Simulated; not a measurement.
## La3InN: pressure and energy above relaxed cell against volume per atom

Results calculated with an electronic-structure code, not measured. Plane-wave density functional theory, PAW datasets, Gaussian smearing 0.05 eV: one cell in which all forces lie under 0.002 eV/angstrom; stress (xx yy zz yz xz xy) and pressure positive in compression; site moments are of spin alone; formation energy from the elements run alike, uncorrected.

Cell of the first row (space group Pm-3m, No. 221):
```
CELL_PARAMETERS angstrom
5.04590 0.00000 0.00000
0.00000 5.04590 0.00000
0.00000 0.00000 5.04590
ATOMIC_POSITIONS crystal
La 0.00000 0.50000 0.50000
La 0.50000 0.00000 0.50000
La 0.50000 0.50000 0.00000
In 0.00000 0.00000 0.00000
N 0.50000 0.50000 0.50000
```

Settings of every row: paw set soft_2; functional PBE; spin treatment none; moment partition spheres; spin axis none; wave cutoff 420 eV; k mesh 6x6x6; SCF start atoms; lower state search light; symmetry use detected.

Atom first moment, atom hubbard u: 0 on all atoms.

| row | volume per atom (Å³) | pressure (GPa) | energy above relaxed cell (meV per atom) | formation energy (eV per atom) |
| --- | --- | --- | --- | --- |
| 1 | 25.695 | ? | ? | ? |
| 2 | 26.103 | 2.843 | 9.46 | -0.8534 |
| 3 | 26.647 | 1.355 | 2.34 | -0.8605 |
| 4 | 27.122 | 0.163 | 0.04 | -0.8628 |
| 5 | 27.191 | 0.000 | 0 | -0.8628 |
| 6 | 27.231 | -0.096 | 0 | -0.8628 |
| 7 | 27.734 | -1.238 | 2.04 | -0.8608 |
| 8 | 28.278 | -2.372 | 8.14 | -0.8547 |
| 9 | 29.094 | -3.882 | 24.13 | -0.8387 |
| 10 | 29.91 | -5.179 | 47.29 | -0.8155 |

Question: what pressure and energy above relaxed cell should row 1 give?

Worked fit of pressure. Take u = (V_r/V)^(2/3) − 1 with V_r = 27.231 Å³ an atom, which is twice the finite (Eulerian) strain; such expansions in the strain, on which the Birch-Murnaghan equation of state is built, carry the rest volume and the bulk modulus. The shown rows have u = 0.02861, 0.01456, 0.00268, 0.00098, 0, -0.01213, -0.02484, -0.04316, -0.06064. Least squares give pressure = −0.0978 + 96.749 × u + 212.79 × u² GPa; a straight line predicts inner rows, each left out in turn, worse (root mean square 0.12 against 0.0034 GPa). The rows lie off it by -0.001, -0.001, 0.000, 0.003, 0.002, 0.002, -0.002, -0.005, 0.003 (root mean square 0.0025 GPa). The pressure vanishes at u = 0.0010, or V = 27.19 Å³ an atom, and there the bulk modulus at fixed shape and fractions is B = −V dP/dV = (2/3)(1 + u) dP/du = 64.9 GPa. The withheld row has u = 0.03947, so the fit gives −0.0978 + 96.749 × (0.03947) + 212.79 × (0.03947)² = 4.052 GPa.

The calculation gave 4.062 GPa. The fit lies 0.010 GPa (0.11 % of the column's range) below it; its largest miss of a shown row is 0.005 GPa. This row lies beyond the range of the fit.

Worked fit of energy above relaxed cell. Take u = (V_r/V)^(2/3) − 1 with V_r = 27.231 Å³ an atom, which is twice the finite (Eulerian) strain; such expansions in the strain, on which the Birch-Murnaghan equation of state is built, carry the rest volume and the bulk modulus. The shown rows have u = 0.02861, 0.01456, 0.00268, 0.00098, 0, -0.01213, -0.02484, -0.04316, -0.06064. Least squares give energy above relaxed cell = 0.001 − 19.64 × u + 12346 × u² − 3181 × u³ meV per atom; a parabola predicts inner rows, each left out in turn, worse (root mean square 0.069 against 0.029 meV per atom). The rows lie off it by -0.01, 0.02, 0.00, 0.01, 0.00, -0.02, -0.02, 0.03, -0.01. Its lowest point lies at u = 0.0008, or V = 27.2 Å³ an atom, and the curvature there gives the bulk modulus at fixed shape and fractions, B = (4/9)(1 + u)² E″(u)/V = 64.7 GPa. The withheld row has u = 0.03947, so the fit gives 0.001 − 19.64 × (0.03947) + 12346 × (0.03947)² − 3181 × (0.03947)³ = 18.26 meV per atom.

The calculation gave 18.23 meV per atom. The fit lies 0.03 meV per atom (0.063 % of the column's range) above it; its largest miss of a shown row is 0.03 meV per atom. This row lies beyond the range of the fit.

The other values of row 1: formation energy -0.8446 eV per atom.

Timing: 10 timed runs behind this (PBE single point; inputs of 5 atoms) needed 1.9 to 2.8 s of wall time each (median 2.4 s), on 4 threads of Intel Xeon Platinum 8259CL (Skylake/Cascade Lake). Launch command: `dft run input.yaml --threads 4 --pin off --max-ram 8192MiB --backend cpu --events-out ev --progress --plain --runs-dir out`. The hosts were shared with other jobs. The program was a development build.
